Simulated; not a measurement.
Equation of state of arsenic, black arsenic (Cmce)

Level of theory: DFT, PBEsol, plane waves (420 eV) with PAW, scalar-relativistic. The PAW files were generated under PBE, with cores re-solved for the functional.

The cell is scaled uniformly from the relaxed one, with fractional coordinates and shape fixed. Energies are extrapolated to zero smearing, pressures are those at the given smearing. Because the bonds are stretched with the cell, B₀ of this curve lies above the true bulk modulus of such a structure. Magnetic state: spin not included.

```
V (Å³/atom)  E − E₀ (meV/atom)  P (GPa)
     19.122               89.8    12.36
     19.991               36.8     7.32
     20.860                8.5     3.26
     21.729                0.0    -0.03
     22.598                7.6    -2.70
     23.468               28.3    -4.86
     24.337               59.6    -6.61
```

**Question.** Fit a third-order Birch-Murnaghan equation.

**Answer.** V₀ = 21.72 Å³/atom, B₀ = 74 GPa, B₀′ = 4.2.

Time and hardware: 7 timed runs behind this (PBEsol equation of state; inputs of 4 atoms) took 16 to 21 s of wall time each (median 18 s), on 2 threads (processor not recorded). The program was a development build.
